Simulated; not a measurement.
Method: DFT PBE, scalar-relativistic, plane waves, PAW. Settings: cutoff 420 eV, Γ-centred meshes spaced at most about 0.3 Å⁻¹, and about 0.25 Å⁻¹ or finer for metals (2π included), Gaussian smearing. No spin polarisation in the final relaxations.

Temperature and zero-point effects are left out.

Two forms of Sn3GeTe4 were relaxed alike.

A.

```yaml
crystal:
  lattice:
    - [4.46918, 2.58028, 3.74867]
    - [-4.46918, 2.58028, 3.74867]
    - [0.00000, -5.16057, 3.74867]
  atoms:
    - { symbol: Sn, position: [0.50418, 0.00473, 0.00473] }
    - { symbol: Sn, position: [0.00473, 0.50418, 0.00473] }
    - { symbol: Sn, position: [0.00473, 0.00473, 0.50418] }
    - { symbol: Ge, position: [0.48203, 0.48203, 0.48203] }
    - { symbol: Te, position: [0.03487, 0.51703, 0.51703] }
    - { symbol: Te, position: [0.51703, 0.03487, 0.51703] }
    - { symbol: Te, position: [0.51703, 0.51703, 0.03487] }
    - { symbol: Te, position: [0.01940, 0.01940, 0.01940] }
```

B.

```yaml
crystal:
  lattice:
    - [4.47186, 0.00000, 0.00000]
    - [0.00000, 4.47186, 0.00000]
    - [0.00000, 0.00000, 12.62354]
  atoms:
    - { symbol: Sn, position: [0.00000, 0.00000, 0.75292] }
    - { symbol: Sn, position: [0.00000, 0.00000, 0.24708] }
    - { symbol: Sn, position: [0.50000, 0.50000, 0.50000] }
    - { symbol: Ge, position: [0.50000, 0.50000, 0.00000] }
    - { symbol: Te, position: [0.00000, 0.00000, 0.00000] }
    - { symbol: Te, position: [0.50000, 0.50000, 0.24139] }
    - { symbol: Te, position: [0.00000, 0.00000, 0.50000] }
    - { symbol: Te, position: [0.50000, 0.50000, 0.75861] }
```

Problem. Which placement of the atoms is lower in energy, and by how much?

Solution. A is lower, by 12 meV/atom. The two share one framework of sites and differ in which element sits where. A has Sn and Ge ordered on rock salt sites, space group R3m (No. 160), 32.4 Å³/atom and a gap of 0.22 eV on its mesh; B has Sn and Ge ordered on rock salt sites, space group P4/mmm (No. 123), 31.6 Å³/atom and no gap. Counting Ge or Te atoms around Sn (for each partner element, those within 1.25 times its shortest distance or 1.15 times the sum of covalent radii, where it is the nearest in units of that sum or under 1.3), A and B both have Sn 6. In A, around Sn lie 6 Te at 3.09–3.29 Å; Ge has 3 Te at 2.86 Å and 3 Te at 3.55 Å; Te on a site of symmetry m has 1 Ge at 2.86 Å, 4 Sn at 3.11–3.28 Å and 1 Ge at 3.55 Å; 1 more site not described. In B, around Sn on a site of symmetry 4mm lie 6 Te at 3.12–3.19 Å; Ge is surrounded by 6 Te at 3.05–3.16 Å; around Te on a site of symmetry 4/mmm lie 2 Sn at 3.12 Å and 4 Ge at 3.16 Å; 3 more sites not described. Both come from invented guesses.

Spin–orbit coupling, which can matter for Te, is left out. Kohn–Sham gaps at this level usually fall short of measured ones. The missing spin–orbit coupling can work the other way here. The zero gap of P4/mmm may come from the functional, which often closes small gaps, or the cell may be a true semimetal. Cells relaxed within their symmetry can be saddle points.

Cost: of two of the runs behind this (PBE cell relaxation; inputs of 8 atoms), the shorter took 4.2 min of wall time and the longer 8.5 min, on one thread of Intel Xeon at 2.5 GHz (Skylake/Cascade Lake). Launch command: `dft run input.yaml --threads 1 --pin off --max-ram 2560MiB --backend cpu --events-out ev --progress --plain --runs-dir out`. The hosts were shared, and the program was a development build.
